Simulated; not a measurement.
Input, command and steps of a relaxation.

```yaml
crystal:
  lattice:
    - [6.9411487193, 0.0, 0.0]
    - [-3.4705743597, 6.0112111224, 0.0]
    - [0.0, 0.0, 6.7577827213]
  atoms:
    - { symbol: Na, position: [0.26, 0.0, 0.25] }
    - { symbol: Na, position: [0.26, 0.26, 0.75] }
    - { symbol: Na, position: [0.0, 0.26, 0.25] }
    - { symbol: Na, position: [0.74, 0.0, 0.75] }
    - { symbol: Na, position: [0.74, 0.74, 0.25] }
    - { symbol: Na, position: [0.0, 0.74, 0.75] }
    - { symbol: I, position: [0.0, 0.0, 0.0] }
    - { symbol: I, position: [0.0, 0.0, 0.5] }
basis:
  ecutwfc: 420
kpoints:
  mp_grid: { grid: [3, 3, 4] }
hamiltonian:
  xc: pbe
scf:
  occupations: { method: gaussian, width: 0.1 }
  lower_state_search: "off"
output:
  forces: true
  stress: true
  eigenvalues: true
relax:
  adjacent_minimum: "off"
  f_tol: 0.04
  max_steps: 70
  cell: { stress_tol: 0.4 }
```

```bash
dft run input.yaml --threads 1 --pin off --max-ram 2560MiB --backend cpu --events-out ev --progress --plain --runs-dir out
```

These are results of DFT PBE, scalar-relativistic, plane waves, PAW, not measurements.

Of 6 frames 6 are shown, positions in Å and forces in eV/Å; the SCF threshold varies from step to step. Steps run on the plane waves of an earlier cell, with a Pulay correction in the pressure. The basis is chosen afresh for the last frame, the zero of the energies, and at times for earlier ones too; energy and pressure step there, also at an unchanged geometry. Here that happened at step 6 (-2 meV/atom, 0.1 GPa); the frames before carry an error of that size.

```xyz
8
Lattice="6.9411 0.0000 0.0000 -3.4706 6.0112 0.0000 0.0000 0.0000 6.7578" Properties=species:S:1:pos:R:3:forces:R:3 pbc="T T T" step=1 free_energy_over_end_meV_per_atom=1107.91 pressure_GPa=15.75
Na    1.8047    0.0000    1.6894    4.5317    0.0000    0.0000
Na    0.9023    1.5629    5.0683    2.2658    3.9246    0.0000
Na   -0.9023    1.5629    1.6894   -2.2658    3.9246    0.0000
Na    5.1364    0.0000    5.0683   -4.5317    0.0000    0.0000
Na    2.5682    4.4483    1.6894   -2.2658   -3.9246    0.0000
Na   -2.5682    4.4483    5.0683    2.2658   -3.9246    0.0000
I     0.0000    0.0000    0.0000    0.0000    0.0000    0.0000
I     0.0000    0.0000    3.3789    0.0000    0.0000    0.0000
8
Lattice="7.0561 0.0000 0.0000 -3.5281 6.1108 0.0000 0.0000 0.0000 7.0357" Properties=species:S:1:pos:R:3:forces:R:3 pbc="T T T" step=2 free_energy_over_end_meV_per_atom=420.67 pressure_GPa=7.21
Na    2.0327    0.0000    1.7589    2.1761    0.0000    0.0000
Na    1.0164    1.7604    5.2768    1.0881    1.8846    0.0000
Na   -1.0164    1.7604    1.7589   -1.0881    1.8846    0.0000
Na    5.0234    0.0000    5.2768   -2.1761    0.0000    0.0000
Na    2.5117    4.3504    1.7589   -1.0881   -1.8846    0.0000
Na   -2.5117    4.3504    5.2768    1.0881   -1.8846    0.0000
I     0.0000    0.0000    0.0000    0.0000    0.0000    0.0000
I     0.0000    0.0000    3.5179    0.0000    0.0000    0.0000
8
Lattice="7.2301 0.0000 0.0000 -3.6150 6.2614 0.0000 0.0000 0.0000 7.1116" Properties=species:S:1:pos:R:3:forces:R:3 pbc="T T T" step=3 free_energy_over_end_meV_per_atom=127.02 pressure_GPa=3.08
Na    2.2910    0.0000    1.7779    0.9127    0.0000    0.0000
Na    1.1455    1.9840    5.3337    0.4563    0.7904    0.0000
Na   -1.1455    1.9840    1.7779   -0.4563    0.7904    0.0000
Na    4.9391    0.0000    5.3337   -0.9127    0.0000    0.0000
Na    2.4696    4.2774    1.7779   -0.4563   -0.7904    0.0000
Na   -2.4696    4.2774    5.3337    0.4563   -0.7904    0.0000
I     0.0000    0.0000    0.0000    0.0000    0.0000    0.0000
I     0.0000    0.0000    3.5558    0.0000    0.0000    0.0000
8
Lattice="7.0708 0.0000 0.0000 -3.5354 6.1234 0.0000 0.0000 0.0000 7.3721" Properties=species:S:1:pos:R:3:forces:R:3 pbc="T T T" step=4 free_energy_over_end_meV_per_atom=26.03 pressure_GPa=1.43
Na    2.4442    0.0000    1.8430    0.3083    0.0000    0.0000
Na    1.2221    2.1168    5.5291    0.1541    0.2670    0.0000
Na   -1.2221    2.1168    1.8430   -0.1541    0.2670    0.0000
Na    4.6265    0.0000    5.5291   -0.3083    0.0000    0.0000
Na    2.3133    4.0067    1.8430   -0.1541   -0.2670    0.0000
Na   -2.3133    4.0067    5.5291    0.1541   -0.2670    0.0000
I     0.0000    0.0000    0.0000    0.0000    0.0000    0.0000
I     0.0000    0.0000    3.6861    0.0000    0.0000    0.0000
8
Lattice="7.2361 0.0000 0.0000 -3.6180 6.2666 0.0000 0.0000 0.0000 7.7100" Properties=species:S:1:pos:R:3:forces:R:3 pbc="T T T" step=5 free_energy_over_end_meV_per_atom=2.42 pressure_GPa=-0.15
Na    2.5895    0.0000    1.9275    0.0010    0.0000    0.0000
Na    1.2947    2.2425    5.7825    0.0005    0.0009    0.0000
Na   -1.2947    2.2425    1.9275   -0.0005    0.0009    0.0000
Na    4.6466    0.0000    5.7825   -0.0010    0.0000    0.0000
Na    2.3233    4.0241    1.9275   -0.0005   -0.0009    0.0000
Na   -2.3233    4.0241    5.7825    0.0005   -0.0009    0.0000
I     0.0000    0.0000    0.0000    0.0000    0.0000    0.0000
I     0.0000    0.0000    3.8550    0.0000    0.0000    0.0000
8
Lattice="7.2361 0.0000 0.0000 -3.6180 6.2666 0.0000 0.0000 0.0000 7.7100" Properties=species:S:1:pos:R:3:forces:R:3 pbc="T T T" step=6 free_energy_over_end_meV_per_atom=0.00 pressure_GPa=-0.03
Na    2.5895    0.0000    1.9275    0.0010    0.0000    0.0000
Na    1.2947    2.2425    5.7825    0.0005    0.0009    0.0000
Na   -1.2947    2.2425    1.9275   -0.0005    0.0009    0.0000
Na    4.6466    0.0000    5.7825   -0.0010    0.0000    0.0000
Na    2.3233    4.0241    1.9275   -0.0005   -0.0009    0.0000
Na   -2.3233    4.0241    5.7825    0.0005   -0.0009    0.0000
I     0.0000    0.0000    0.0000    0.0000    0.0000    0.0000
I     0.0000    0.0000    3.8550    0.0000    0.0000    0.0000
```

The start puts this composition into another compound's structure type, which needn't suit it. At the end the space group is P6_3/mcm (tolerance 0.05 Å).

The run took 37 s on 1 thread of AMD EPYC 9B14 (Zen 4), with other jobs on the host, peak memory 0.6 GiB.

The k mesh is coarse.